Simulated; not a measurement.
# linear Sb chain: one chain at several levels of theory

Aim: how far do the period, the moment and the conductance of the linear Sb chain depend on the functional, the datasets and spin-orbit coupling, and at what cost?

Calculated with an electronic-structure code; DFT PBE, plane waves, PAW; relaxation of a chain's period, in the first sound run; inputs show where later runs differ.

### Step 1. The starting structure

The cell holds 1 atom: 1 Sb. Its edges and angles: a = 7.500 Å, b = 7.500 Å, c = 2.585 Å, α = 90.0°, β = 90.0°, γ = 90.0°. Vacuum lies along a and b. The structure's axis is c.

### Step 2. The relaxed wire, level PBE, cutoff 420 eV

Band widths follow the bond lengths, so the chain is relaxed first. The atoms and the third cell vector are free; the box across stays fixed as vacuum. Moments are seeded so that a magnetic state can form if it lies lower. A Fermi-Dirac smearing is set since the result may be a metal. The pressure printed is a third of the stress's trace over the whole box, vacuum included; only the stress along the axis is relaxed.

The input, input.yaml:

```yaml
crystal:
  lattice:
    - [7.5, 0.0, 0.0]
    - [0.0, 7.5, 0.0]
    - [0.0, 0.0, 2.5854]
  atoms:
    - { symbol: Sb, position: [0.5, 0.5, 0.0], spin: 0.3 }
magnetization:
  spin_polarized: true
kpoints:
  mp_grid: { grid: [1, 1, 31] }
scf:
  occupations: { method: fermi_dirac, width: 0.05 }
hamiltonian:
  xc: pbe
relax:
  cell: { fix: [a, b, alpha, beta, gamma] }
  max_steps: 60
```

Command:

```bash
dft run input.yaml --threads 4 --pin off --max-ram 8192MiB --backend cpu --events-out ev --progress --plain --runs-dir out
```

Numbers of over 12 decimals in the logs are rounded to 6 here.

What it wrote:

```text
Engine: dft, aarch64-unknown-linux-gnu
Pseudopotentials: kind: paw
Pseudopotential: Sb, paw, valence charge 15, recommended cutoff 420 eV (normal), Sb.paw
Functional definition: PBE
  parameter kappa = 0.804
  parameter beta = 0.066725
  exchange = pbe_x(kappa = kappa, mu = beta*pi^2/3)
  correlation = pbe_c(beta = beta)
Crystal: 1 atoms, lattice volume = 145.429 Å³
Basis set: ecut = 420 eV, 2857 PW (Γ), exchange–correlation on 108×108×36 points (8 copies of the dense FFT grid, shifted against one another)
Bands: 12, of which v1, the nominal top of the filled ones, is band 8 counted from 1 (7 counted from 0)
Symmetry: 16 space group operations
Space group: P4/mmm (ITA 123), of the structure as read, at distance tolerance 5.3e-5 Å
Magnetic group: BNS 123.339 (UNI 999), of the structure as read, at distance tolerance 5.3e-5 Å
k-points: 16 of 31
Non-local potential: Sb, projectors of the file, l = 0: 2, l = 1: 2, l = 2: 2, l = 3: 2
PAW form: soft (Blöchl's): semilocal exchange-correlation on the pseudo side does not see the compensation charge
PAW one-centre angular grid: Sb, 590 points (default); XC on 64 Gauss nodes
Initial density: superposition of atomic densities (neutral atoms: chi_scale 0, normalization atom)
Starting moments: Σ|m| = 0.3 μB on 1 of 1 site
Initial wavefunctions: pseudopotential atomic-orbital guess
Functional: x = pbe(κ = 0.804, μ = 0.219515), c = pbe(β = 0.066725)
iter 1 solved again at ethr=5.70e-4 eV; its pass at ethr=3.10e-3 eV (dr2=8.55e-2 eV) is discarded
SCF iter   1: F=—  HF=-6483.257765 eV  |F-HF|=—  |Δ(HF+E_count)|=         —  Δρ=7.73e-3 (↑7.73e-3 ↓7.70e-3)  dr2=8.87e-2  dr2_m=6.76e-2  M=0.050 μB ∫|m|=0.050 μB  β_m=0.30  ethr=5.70e-4  ⟨swp⟩=1.0  Hψ=3451  notcnv=0
preconditioner: auto → LDOS  [metal: Δε(μ)=0.086 eV  Ē_g=9.674 eV  σ=0.050 eV  W_gap=0.38  n_scr=12 (ndim 8)  ℏωp=6.9 eV  f_vac=0.630  D(μ)=1.06/eV (n_scr^D=4)]
spin=Collinear: LDOS preconditioning applied to the charge; magnetization (m = ρ↑ − ρ↓) channel mixes plain (no charge-response kernel on spin).
SCF iter   2: F=—  HF=-6483.244078 eV  |F-HF|=—  |Δ(HF+E_count)|=   1.37e-2  Δρ=5.54e-3 (↑5.31e-3 ↓5.54e-3)  dr2=4.33e-2  dr2_m=3.39e-2  M=0.041 μB ∫|m|=0.041 μB  β_m=0.30  ethr=5.70e-4  ⟨swp⟩=2.0  Hψ=482  notcnv=0
SCF iter   3: F=—  HF=-6483.231950 eV  |F-HF|=—  |Δ(HF+E_count)|=   1.21e-2  Δρ=3.85e-3 (↑3.40e-3 ↓3.85e-3)  dr2=2.22e-3  dr2_m=1.70e-2  M=0.034 μB ∫|m|=0.034 μB  β_m=0.30  ethr=2.89e-4  ⟨swp⟩=2.7  Hψ=645  notcnv=0
SCF iter   4: F=—  HF=-6483.234242 eV  |F-HF|=—  |Δ(HF+E_count)|=   2.29e-3  Δρ=2.56e-3 (↑2.52e-3 ↓2.56e-3)  dr2=6.69e-4  dr2_m=8.51e-3  M=0.029 μB ∫|m|=0.029 μB  β_m=0.30  ethr=1.48e-5  ⟨swp⟩=2.5  Hψ=686  notcnv=0
SCF iter   5: F=—  HF=-6483.235028 eV  |F-HF|=—  |Δ(HF+E_count)|=   7.86e-4  Δρ=1.85e-3 (↑1.85e-3 ↓1.74e-3)  dr2=3.38e-5  dr2_m=4.28e-3  M=0.025 μB ∫|m|=0.025 μB  β_m=0.30  ethr=4.46e-6  ⟨swp⟩=2.0  Hψ=586  notcnv=0
SCF iter   6: F=—  HF=-6483.235416 eV  |F-HF|=—  |Δ(HF+E_count)|=   3.88e-4  Δρ=1.28e-3 (↑1.27e-3 ↓1.28e-3)  dr2=6.51e-6  dr2_m=2.15e-3  M=0.021 μB ∫|m|=0.021 μB  β_m=0.30  ethr=2.25e-7  ⟨swp⟩=2.0  Hψ=626  notcnv=0
SCF iter   7: F=—  HF=-6483.235618 eV  |F-HF|=—  |Δ(HF+E_count)|=   2.02e-4  Δρ=9.11e-4 (↑8.97e-4 ↓9.11e-4)  dr2=1.99e-6  dr2_m=1.09e-3  M=0.018 μB ∫|m|=0.018 μB  β_m=0.30  ethr=4.34e-8  ⟨swp⟩=2.1  Hψ=456  notcnv=0
Mixer restart at iter 7: flushing history
spin-set hold released at iteration 7 (site moments contracting): the magnetisation degrees of freedom join the quasi-Newton model from the next iteration; the mixer history was flushed
SCF iter   8: F=—  HF=-6483.235728 eV  |F-HF|=—  |Δ(HF+E_count)|=   1.10e-4  Δρ=6.48e-4 (↑6.41e-4 ↓6.48e-4)  dr2=9.95e-7  dr2_m=5.53e-4  M=0.015 μB ∫|m|=0.015 μB  β_m=0.65  ethr=1.33e-8  ⟨swp⟩=2.3  Hψ=545  notcnv=0
SCF iter   9: F=—  HF=-6483.235883 eV  |F-HF|=—  |Δ(HF+E_count)|=   1.54e-4  Δρ=4.62e-5 (↑4.40e-5 ↓4.62e-5)  dr2=4.27e-8  dr2_m=2.70e-6  M=0.006 μB ∫|m|=0.006 μB  β_m=0.82  ethr=6.63e-9  ⟨swp⟩=3.1  Hψ=705  notcnv=0
SCF iter  10: F=—  HF=-6483.235909 eV  |F-HF|=—  |Δ(HF+E_count)|=   2.65e-5  Δρ=2.66e-5 (↑2.55e-5 ↓2.66e-5)  dr2=6.55e-9  dr2_m=9.02e-7  M=0.003 μB ∫|m|=0.003 μB  β_m=0.91  ethr=2.85e-10  ⟨swp⟩=5.1  Hψ=1328  notcnv=0
SCF iter  11: F=—  HF=-6483.235914 eV  |F-HF|=—  |Δ(HF+E_count)|=   4.94e-6  Δρ=1.94e-6 (↑1.85e-6 ↓1.94e-6)  dr2=4.53e-9  dr2_m=3.03e-9  M=0.000 μB ∫|m|=0.000 μB  β_m=0.89  ethr=4.37e-11  ⟨swp⟩=5.4  Hψ=1342  notcnv=0
SCF iter  12: F=—  HF=-6483.235914 eV  |F-HF|=—  |Δ(HF+E_count)|=   1.64e-8  Δρ=5.72e-7 (↑5.72e-7 ↓4.98e-7)  dr2=8.56e-10  dr2_m=1.52e-10  M=0.000 μB ∫|m|=0.000 μB  β_m=0.83  ethr=3.02e-11  ⟨swp⟩=4.0  Hψ=1072  notcnv=0
SCF iter  13: F=-6483.235914 eV  HF=-6483.235914 eV  |F-HF|=1.00e-11  |Δ(HF+E_count)|=  2.99e-10  Δρ=1.29e-7 (↑1.29e-7 ↓8.67e-8)  dr2=4.06e-11  dr2_m=9.25e-12  M=0.000 μB ∫|m|=0.000 μB  ethr=5.70e-12  ⟨swp⟩=3.0  Hψ=940  notcnv=0
WARN: the starting moments were not kept: the SCF closed with an absolute magnetisation of 8.9e-6 μB, where they sum to 0.3 μB in size (1 site). That is at most 0.1 of that sum. Measured as dr2_m measures the in/out step, that magnetisation stands 6.7e-12 eV from none, at or under the dr2_threshold of 1.0e-7 eV: it is no larger than a step whose dr2_m would equal this threshold. The system may hold no moment; this SC [...]
SCF 1 converged in 13 iterations: F = -6483.235914 eV  dr2 = 4.06e-11
  greatest PAW one-centre occupation: 0.996 electrons in one spin orbital (limit 2), on the Sb atom at site 0 (counted from 0), in its partial waves of l = 2
relax step   1: F+E_penalty+E_count = -6483.23591409 eV  Δ(F+E_penalty+E_count) = +0.000e0 eV  max|allowed force component| = 0.000e0 eV/Å  Δτ_max = 0.0000 Å  P = +1.398 GPa  Ω = 145.429 Å³  fix = [a, b, alpha, beta, gamma]  reactions: a +0.216, b +0.216 GPa  (13 SCF iters, dr2 threshold 1.00e-7 eV, accepted)
Crystal: 1 atoms, lattice volume = 152.518 Å³
Basis set: ecut = 420 eV, 3033 PW (Γ), exchange–correlation on 108×108×36 points (8 copies of the dense FFT grid, shifted against one another)
Initial density: handed on by an earlier stage of this run
Starting moments: Σ|m| = 0.3 μB on 1 of 1 site; this step starts from the density that it was given
Initial wavefunctions: those handed on with the density
iter 1 solved again at ethr=1.34e-5 eV; its pass at ethr=3.10e-3 eV (dr2=2.01e-3 eV) is discarded
[...]
iter 5 did not close the SCF: its close was put off for a magnetic moment that had not settled (scf_convergence_deferred on its scf_iter line)
SCF iter   5: F=-6483.310850 eV  HF=-6483.310850 eV  |F-HF|=1.52e-9  |Δ(HF+E_count)|=   3.86e-8  Δρ=8.27e-7 (↑8.27e-7 ↓5.17e-7)  dr2=1.92e-9  dr2_m=3.50e-10  M=-0.000 μB ∫|m|=0.000 μB  β_m=0.85  ethr=1.24e-10  ⟨swp⟩=2.0  Hψ=1195  notcnv=0
iter 6 did not close the SCF: its close was put off for a magnetic moment that had not settled (scf_convergence_deferred on its scf_iter line)
SCF iter   6: F=-6483.310850 eV  HF=-6483.310850 eV  |F-HF|=8.00e-11  |Δ(HF+E_count)|=   2.49e-9  Δρ=2.22e-7 (↑2.22e-7 ↓1.88e-7)  dr2=7.76e-11  dr2_m=3.83e-11  M=-0.000 μB ∫|m|=0.000 μB  β_m=0.92  ethr=1.28e-11  ⟨swp⟩=1.6  Hψ=1079  notcnv=0
SCF iter   7: F=-6483.310850 eV  HF=-6483.310850 eV  |F-HF|=1.91e-11  |Δ(HF+E_count)|=  1.52e-10  Δρ=7.66e-8 (↑7.66e-8 ↓6.86e-8)  dr2=2.34e-12  dr2_m=6.91e-12  M=-0.000 μB ∫|m|=0.000 μB  ethr=1.00e-12  ⟨swp⟩=1.1  Hψ=1040  notcnv=0
the starting moments were not kept: the SCF closed with an absolute magnetisation of 1.0e-5 μB, where they sum to 0.3 μB in size (1 site). That is at most 0.1 of that sum. Measured as dr2_m measures the in/out step, that magnetisation stands 9.3e-12 eV from none, at or under the dr2_threshold of 1.0e-7 eV: it is no larger than a step whose dr2_m would equal this threshold.
SCF 3 converged in 7 iterations: F = -6483.310850 eV  dr2 = 2.34e-12
relax step   3: F+E_penalty+E_count = -6483.31084971 eV  Δ(F+E_penalty+E_count) = -1.204e-3 eV  max|allowed force component| = 0.000e0 eV/Å  Δτ_max = 0.0000 Å  P = +0.198 GPa  Ω = 153.273 Å³  energy of the carried Pulay correction = -3.650e-4 eV  fix = [a, b, alpha, beta, gamma]  reactions: a +0.217, b +0.217 GPa  (7 SCF iters, dr2 threshold 1.00e-7 eV, accepted)
[...]
relax step   4: F+E_penalty+E_count = -6483.31108776 eV  Δ(F+E_penalty+E_count) = -2.380e-4 eV  max|allowed force component| = 0.000e0 eV/Å  Δτ_max = 0.0000 Å  P = +0.136 GPa  Ω = 153.895 Å³  energy of the carried Pulay correction = -3.932e-4 eV  fix = [a, b, alpha, beta, gamma]  reactions: a +0.216, b +0.216 GPa  (7 SCF iters, dr2 threshold 6.37e-8 eV, accepted)
Basis set: ecut = 420 eV, 3057 PW (Γ), exchange–correlation on 108×108×40 points (8 copies of the dense FFT grid, shifted against one another)
Initial wavefunctions: pseudopotential atomic-orbital guess (no wavefunctions were taken with the density)
iter 1 solved again at ethr=1.06e-6 eV; its pass at ethr=3.10e-3 eV (dr2=1.59e-4 eV) is discarded
SCF iter   1: F=—  HF=-6483.311342 eV  |F-HF|=—  |Δ(HF+E_count)|=         —  Δρ=1.17e-5 (↑1.17e-5 ↓1.17e-5)  dr2=1.42e-7  dr2_m=5.52e-13  M=-0.000 μB ∫|m|=0.000 μB  β_m=0.30  ethr=1.06e-6  ⟨swp⟩=2.9  Hψ=3726  notcnv=0
eigensolver tolerance schedule: the retry pair's looser diagonalisation over-reported the residual by 1122.83 of it (diagonalisation noise at 0.63 of the residual, at the tolerance the schedule requests for it); recorded, not acted on — ethr = c·dr2/N_el stays at c = 1.0e-1
preconditioner: auto → none  [insulator: Δε(μ)=0.137 eV  Ē_g=9.050 eV  σ=0.050 eV  W_gap=0.59  n_scr=12 (ndim 8)  ℏωp=6.7 eV  f_vac=0.643  D(μ)=1.30/eV (n_scr^D=8)  ε∞_Penn≈1.5]
SCF iter   2: F=—  HF=-6483.311342 eV  |F-HF|=—  |Δ(HF+E_count)|=   9.29e-7  Δρ=7.85e-6 (↑7.85e-6 ↓7.85e-6)  dr2=5.65e-8  dr2_m=3.91e-13  M=-0.000 μB ∫|m|=0.000 μB  β_m=0.53  ethr=9.45e-10  ⟨swp⟩=2.3  Hψ=645  notcnv=0
SCF iter   3: F=—  HF=-6483.311342 eV  |F-HF|=—  |Δ(HF+E_count)|=   5.84e-7  Δρ=1.64e-6 (↑1.64e-6 ↓1.64e-6)  dr2=3.72e-9  dr2_m=1.09e-13  M=-0.000 μB ∫|m|=0.000 μB  β_m=0.54  ethr=3.77e-10  ⟨swp⟩=2.4  Hψ=631  notcnv=0
SCF iter   4: F=—  HF=-6483.311342 eV  |F-HF|=—  |Δ(HF+E_count)|=   1.06e-8  Δρ=3.76e-7 (↑3.76e-7 ↓3.75e-7)  dr2=2.82e-10  dr2_m=4.26e-14  M=-0.000 μB ∫|m|=0.000 μB  β_m=0.61  ethr=2.48e-11  ⟨swp⟩=2.1  Hψ=480  notcnv=0
SCF iter   5: F=—  HF=-6483.311342 eV  |F-HF|=—  |Δ(HF+E_count)|=   3.82e-7  Δρ=6.56e-8 (↑6.56e-8 ↓6.41e-8)  dr2=1.99e-11  dr2_m=1.57e-14  M=-0.000 μB ∫|m|=0.000 μB  β_m=0.68  ethr=1.88e-12  ⟨swp⟩=2.5  Hψ=512  notcnv=0
SCF iter   6: F=-6483.311342 eV  HF=-6483.311342 eV  |F-HF|=9.09e-13  |Δ(HF+E_count)|=  1.46e-11  Δρ=9.77e-9 (↑9.77e-9 ↓9.55e-9)  dr2=2.96e-13  dr2_m=4.63e-15  M=-0.000 μB ∫|m|=0.000 μB  ethr=1.00e-12  ⟨swp⟩=5.8  Hψ=1383  notcnv=0
the starting moments were not kept: the SCF closed with an absolute magnetisation of 2.0e-7 μB, where they sum to 0.3 μB in size (1 site). That is at most 0.1 of that sum. Measured as dr2_m measures the in/out step, that magnetisation stands 3.6e-15 eV from none, at or under the dr2_threshold of 1.0e-11 eV: it is no larger than a step whose dr2_m would equal this threshold.
SCF 5 converged in 6 iterations: F = -6483.311342 eV  dr2 = 2.96e-13
relax step   5: F+E_penalty+E_count = -6483.31134175 eV  Δ(F+E_penalty+E_count) = -2.540e-4 eV  max|allowed force component| = 0.000e0 eV/Å  Δτ_max = 0.0000 Å  P = +0.133 GPa  Ω = 153.895 Å³  fix = [a, b, alpha, beta, gamma]  reactions: a +0.215, b +0.215 GPa  stress off target by 3.01e-2 GPa on what of the cell is left free  SCF on the basis re-selected at this cell (its energy is not comparable with the rows above)  (6 SCF iters)
basis re-selected at this cell: Δ(F+E_penalty+E_count) = -2.540e-4 eV, ΔP = -0.003 GPa vs the last step (what re-selecting the basis moved, of the pressure what is left beyond the Pulay correction that the steps carried, after the strain that the cell walked since its last selection, with what the two solves' SCF thresholds leave and, on support functions, any second-order correction that the steps lacked; it is no measure of the basis error at this ecutwfc). The dense FFT grid was sized anew with the basis: this SCF ran on 54×54×20 points, the steps before it on 54×54×18, so part of this shift can come from that change (see relax.cell in the input reference). [rest of the remark cut]
SCF converged after 6 iterations
Magnetization: -0.0000 μB (7.5000 up, 7.5000 down)
Absolute magnetization: 0.0000 μB (∫|ρ↑−ρ↓|, with the PAW one-centre terms)
Spin contamination: 0.0000 ħ² per cell (⟨S²⟩ above its minimum at these occupations)
Per-site moments (μB) at R_I (Å): [(-8.080942006586287e-8, 1.128567)]
Free energy (F): -6483.311342 eV
Harris-Foulkes:  -6483.311342 eV  (|F-HF|=9.09e-13)
Internal energy: -6483.301071 eV  (E = F + TS)
E sigma→0 (E₀):  -6483.306206 eV
Entropy (-TS):   -0.010271 eV (-10.271 meV/atom)
Fermi energy:    -1.981673 eV
--- Per-component energies (eV) ---
  E_band       = -337.849709
  E_kinetic    = 205.616519
  E_local      = -3370.187168  (includes V_loc(G=0)·N_el)
  E_nonlocal   = 361.810820
  E_hartree    = 1526.312616
  E_xc         = -136.962619
  E_vxc        = -94.122459  (∫ρ·V_xc dr)
  E_paw        = -4574.854669  (= ΣΔE_a)
  E_vpaw       = -493.592624  (= ΣTr[D̂ρ^β])
  E_aug_tail   = -0.000002  (compensation charges beyond the density's cutoff)
  E_ewald      = -495.036568
  E_smearing   = -0.010271  (= −TS)
  E_closure    = -0.000000  (closes the sum)
  Σ components = -6483.311342   (vs F -6483.311342, Δ=0.00e0)
--- Forces (eV/Å), atoms counted from 1 ---
  atom   1  Sb     0.00000000     0.00000000     0.00000000
  max |Σ_I F_I| component: 1.14e-28 eV/Å
--- Stress (GPa, compression-positive) ---
        0.214795       0.000000       0.000000
        0.000000       0.214795       0.000000
        0.000000       0.000000      -0.030081
  P = ⅓ Tr σ = 0.1332 GPa (1.332 kbar)
--- Relaxed structure (4 steps of the walk, 4 accepted, 1 SCFs on fresh bases) ---
  F+E_penalty+E_count = -6483.31134175 eV   max|allowed force component| = 0.000e0 eV/Å   (the final SCF, on the basis selected at the relaxed cell)
  cell:  # Å, volume = 153.8955 Å³
    - [7.5, 0.0, 0.0]
    - [0.0, 7.5, 0.0]
    - [0.0, 0.0, 2.735919]
  atoms:
    - { symbol: Sb, position: [0.5, 0.5, 0.0] }
```

Wall time 7.4 s (4 threads of Arm Neoverse V1, shared host); peak memory 0.4 GiB; 26 s of CPU time.

Relaxation path:

```csv
step,energy less that of the first step (eV),largest force component (eV/Å),pressure (GPa),volume (Å³)
1,0.0000,0.0000,1.40,145.43
2,-0.0737,0.0000,0.27,152.52
3,-0.0749,0.0000,0.20,153.27
4,-0.0752,0.0000,0.14,153.90
5*,-0.0754,0.0000,0.13,153.90
```

Relaxation steps marked * repeat the geometry before them on a plane-wave basis chosen anew for their cell, so energy and pressure can jump there.

```csv
cell as run,before,after,change
c (Å),2.585,2.736,+5.8 %
```

Final coordinates:

```xyz
1
Lattice="7.5000 0.0000 0.0000 0.0000 7.5000 0.0000 0.0000 0.0000 2.7359" Properties=species:S:1:pos:R:3
Sb    3.7500    3.7500    0.0000
```

Numbers from this step:

```
energy at zero smearing    : -6483.3062 eV
cell length along the wire : 2.736 Å
```

The cell's length comes to 2.736 Å with no moment.

(Continued in part 2 of 4.)

[Logs are printed without paths, hosts, clocks, repeated set-up lines and the standing remarks that a program may print on its own settings, such as how far it seeks lower states.]

[Hosts, paths, dates, database ids (printed as entryN), source tags and the programs' standing remarks are cut or masked in the printed files.]
